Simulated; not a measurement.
# GdNi3 (AuCu3 type): other levels of theory at one geometry

One table from this session's results is given with a row withheld; the runs are named, their logs left out.

Method: DFT at several levels, plane waves, PAW.

4 further runs of the same task are left out: 4 that didn't finish.

## The structure to begin with

The structure is cubic, space group Pm-3m (No. 221). The conventional cell has a = 3.878 Å, b = 3.878 Å, c = 3.878 Å, α = 90.00°, β = 90.00°, γ = 90.00°. Around Gd (site symmetry m-3m) lie 12 Ni at 2.74 Å. Ni (site symmetry 4/mmm) has 4 Gd at 2.74 Å and 8 Ni at 2.74 Å as nearest neighbours.

Structure file:

```
Gd Ni
1.0
     3.87751    0.00000    0.00000
     0.00000    3.87751    0.00000
     0.00000    0.00000    3.87751
Gd Ni
1 3
Direct
  0.00000 0.00000 0.00000
  0.00000 0.50000 0.50000
  0.50000 0.50000 0.00000
  0.50000 0.00000 0.50000
```

An earlier run at PBE left this cell at 14.575 Å³/atom and 0.01 GPa (8×8×8 mesh), metallic, moments in the atoms' spheres Gd 6.87; Ni 0.13 μB.

Levels to run: r²SCAN; PBEsol; LDA. Hardware: 2 threads of Arm Neoverse V2, shared host.

The first run:

input.yaml reads:

```yaml
crystal:
  lattice:
    - [3.8775137746, 0.0, 0.0]
    - [0.0, 3.8775137746, 0.0]
    - [0.0, 0.0, 3.8775137746]
  atoms:
    - { symbol: Gd, position: [0.0, 0.0, 0.0], spin: 7.0 }
    - { symbol: Ni, position: [0.0, 0.5, 0.5], spin: 0.8 }
    - { symbol: Ni, position: [0.5, 0.5, 0.0], spin: 0.8 }
    - { symbol: Ni, position: [0.5, 0.0, 0.5], spin: 0.8 }
basis:
  ecutwfc: 500
  ecutrho_ratio: 4
kpoints:
  mp_grid: { grid: [8, 8, 8] }
hamiltonian:
  xc: r2scan
scf:
  occupations: { method: gaussian, width: 0.05 }
output:
  forces: true
  stress: true
  eigenvalues: true
  populations: true
  hubbard: { sites: [{ species: Gd, l: f }] }
  write_density: true
  write_potential: true
  elf: true
  volumetric_format: npy
magnetization:
  spin_polarized: true
```

Command:

```sh
> dft run input.yaml --threads 2 --pin off --max-ram 2662MiB --backend cpu --events-out ev --progress --plain --runs-dir out
```

Steps of the session up to this table: r²SCAN; PBEsol; LDA.

One of the session's tables, all rows but one given; the rest of the session is left out.

```
 level  pressure (GPa)  largest spin moment (μB)
   PBE             0.0                      6.87
   LDA           -11.9                      6.86
PBEsol            -7.0                      6.87
r²SCAN               ?                         ?
```

**Question.** Estimate the row for r²SCAN.

As computed: pressure (GPa): -3.8; largest spin moment (μB): 6.97. In the column «pressure (GPa)» it lies between PBEsol (-7.0) and PBE (0.0).

The pressure runs from -11.9 GPa (LDA) to 0.0 GPa (PBE); a negative pressure means that level wants a smaller cell, a positive one a larger cell. Total energies of different levels have different zeros and can't be compared.

Limits of these values: Warnings in the runs' records: stability check not made.

Cost: 4 timed runs behind this (inputs of 4 atoms) took 9.1 to 38 s of wall time each, on 2 threads of Arm Neoverse V2. Among them: LDA single point, 9.1 s; PBEsol single point, 9.1 s; r2SCAN single point, 38 s. This isn't a like-for-like benchmark. The machines were shared, so the times are rough. The program was a development build.
